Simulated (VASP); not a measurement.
# MgS: relaxed cell and band gap, by functional

MgS, Fm-3m (no. 225), 2 atoms in the cell.

| Functional | Volume (Å³/atom) | Change from the starting volume (fraction) | Gap, path and mesh (eV) |
|---|---|---|---|
| rMS-PBEl | 17.88 | 0.016 | 3.40 |
| SCAN-L | 17.16 | -0.025 | 3.19 |
| rSCAN-L | 17.20 | -0.023 | 3.28 |
| OFR2 | 17.17 | -0.025 | 3.06 |
| TASK | 19.57 | 0.112 | 4.80 |

Limits: rows 2, 3, 4: functionals of the density's Laplacian are noisy on the grid, so small differences in pressure and volume may be numerical; row 5: TASK was built for band gaps, and its volumes can be far off.

## Input of the first row

INCAR.step1:
```
PREC = Accurate
ENCUT = 600
EDIFF = 1E-5
ISMEAR = 0
SIGMA = 0.02
LREAL = F
LASPH = T
GGA_COMPAT = F
ALGO = Normal
NELM = 150
ISIF = 2
LWAVE = T
LCHARG = F
GGA = PE
KPAR = 2
```

INCAR.step2:
```
PREC = Accurate
ENCUT = 600
EDIFF = 1E-7
ISMEAR = 0
SIGMA = 0.02
LREAL = F
LASPH = T
GGA_COMPAT = F
ALGO = Normal
NELM = 150
ISIF = 3
LWAVE = F
LCHARG = F
METAGGA = RMSPBEL
LMIXTAU = T
IBRION = 2
EDIFFG = -0.005
NSW = 60
ISTART = 1
KPAR = 2
```

INCAR.step3, as INCAR.step2 but for:
```
- NSW = 60
- ISTART = 1
+ NSW = 40
```

INCAR.step4, as INCAR.step3 but for:
```
- ISIF = 3
- IBRION = 2
- EDIFFG = -0.005
- NSW = 40
+ ISIF = 2
+ NBANDS = 11
```

KPOINTS:
```
k-points
0
Gamma
  7 7 7
```

KPOINTS_OPT:
```
path GXWKGLUWLK,UX
8
line-mode
reciprocal
 0.0000000000  0.0000000000  0.0000000000  G
 0.5000000000  0.0000000000  0.5000000000  X

 0.5000000000  0.0000000000  0.5000000000  X
 0.5000000000  0.2500000000  0.7500000000  W

 0.5000000000  0.2500000000  0.7500000000  W
 0.3750000000  0.3750000000  0.7500000000  K

 0.3750000000  0.3750000000  0.7500000000  K
 0.0000000000  0.0000000000  0.0000000000  G

 0.0000000000  0.0000000000  0.0000000000  G
 0.5000000000  0.5000000000  0.5000000000  L

 0.5000000000  0.5000000000  0.5000000000  L
 0.6250000000  0.2500000000  0.6250000000  U

 0.6250000000  0.2500000000  0.6250000000  U
 0.5000000000  0.2500000000  0.7500000000  W

 0.5000000000  0.2500000000  0.7500000000  W
 0.5000000000  0.5000000000  0.5000000000  L

 0.5000000000  0.5000000000  0.5000000000  L
 0.3750000000  0.3750000000  0.7500000000  K

 0.6250000000  0.2500000000  0.6250000000  U
 0.5000000000  0.0000000000  0.5000000000  X
```

POSCAR.step1:
```
MgS
1.0
    0.0000000000      2.6016500000      2.6016500000
    2.6016500000      0.0000000000      2.6016500000
    2.6016500000      2.6016500000      0.0000000000
S Mg
1 1
Direct
    0.5000000000      0.5000000000      0.5000000000
    0.0000000000      0.0000000000      0.0000000000
```

Commands (each step's output is kept before the next begins):
```
cat potpaw_PBE.64/S/POTCAR potpaw_PBE.64/Mg/POTCAR > POTCAR
cp INCAR.step1 INCAR
cp POSCAR.step1 POSCAR
mpirun -np 2 vasp_std > vasp.out
cp INCAR.step2 INCAR
mpirun -np 2 vasp_std > vasp.out
cp CONTCAR POSCAR
rm WAVECAR CHG
cp INCAR.step3 INCAR
mpirun -np 2 vasp_std > vasp.out
cp CONTCAR POSCAR
rm WAVECAR CHG
cp INCAR.step4 INCAR
mpirun -np 2 vasp_std > vasp.out
```

Changes of the last row against the first:
```
(steps 2 and 3 and 4)
- METAGGA = RMSPBEL
+ XC = TASK_X PW92_C
```

VASP 6.6.1 took 182 s on 2 cores (AMD EPYC 7R43 (Zen 3)), a shared host.
